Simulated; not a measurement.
YN built on the rocksalt prototype, relaxed with r2SCAN in a plane-wave code. It is cubic, Fm-3m (No. 225); a = 4.896 Å in the conventional setting, 14.67 Å³ an atom. Around Y lie 6 N at 2.45 Å; around N lie 6 Y at 2.45 Å.

The axes x, y and z are those of this cell:
```yaml
crystal:
  lattice:
    - [0.00000, 2.44805, 2.44805]
    - [2.44805, 0.00000, 2.44805]
    - [2.44805, 2.44805, 0.00000]
  atoms:
    - { symbol: Y, position: [0.00000, 0.00000, 0.00000] }
    - { symbol: N, position: [0.50000, 0.50000, 0.50000] }
```

Unstrained: r2SCAN gives an indirect gap of 0.582 eV, from Γ to X; the least direct gap is 0.983 eV at X. The HSE06 gap is indirect, 1.094 eV (Γ to X), below the direct gap of 1.561 eV at X. Meshes: r2SCAN 10×10×10, HSE06 6×6×6. Strains are changes of length per length, and xy shears are angles. After each strain the atoms were relaxed again with r2SCAN within the symmetry that the strain leaves, so tilts or polar shifts that break it weren't tested; points keep the names that they have in the unstrained zone. Calculated for a static, non-magnetic cell.

**Question.** One strain changed the r2SCAN stress by xx +0.02, yy +0.02, zz -0.03, xy -2.45 GPa (compression positive) and the gap by -0.046 eV (r2SCAN), -0.046 eV (HSE06). Which kind of strain was it, and roughly how large?

**Answer.** Xy shear, engineering strain (angle) +1.86 %. The pattern of the stress gives the kind; the size needs the stiffness, so it is an estimate.

**Question.** Apply biaxial +3.6 % in x and y, z held. How far does the gap move, against the unstrained cell?

**Answer.** r2SCAN: the gap goes from 0.582 to 0.536 eV (-0.046 eV); with r2SCAN the top three valence levels at Γ, degenerate before, become 1+2 from the top over 125 meV. HSE06: the gap goes from 1.094 to 1.081 eV (-0.013 eV). The r2SCAN energy rises by 44.1 meV an atom.

**Question.** Estimate what uniaxial +2.85 % along [111], other directions held does to the gap.

**Answer.** r2SCAN: the gap goes from 0.582 to 0.575 eV (-0.007 eV); with r2SCAN the top three valence levels at Γ, degenerate before, become 2+1 from the top over 131 meV. HSE06: the gap goes from 1.094 to 1.088 eV (-0.006 eV). The r2SCAN energy rises by 12.7 meV an atom.

The meshes of the hybrids are coarse, so their gaps aren't converged to the digits shown.

The splittings at Γ are without spin-orbit coupling, which regroups them where it is of like size or larger.

Wall time of the runs with 2 atoms in the input: r2SCAN single point (4 runs), 2.4 to 5.3 s each; HSE06 single point (4 runs), 34 to 35 s each. They ran on 2 to 4 threads of Arm Neoverse N1 or Arm Neoverse V1. Launch command of the longest: `dft run input.yaml --threads 4 --pin off --max-ram 3686MiB --backend cpu --events-out ev --progress --plain --runs-dir out`. Each time covers all that its run computed. The hosts were shared, and the program was a development build.
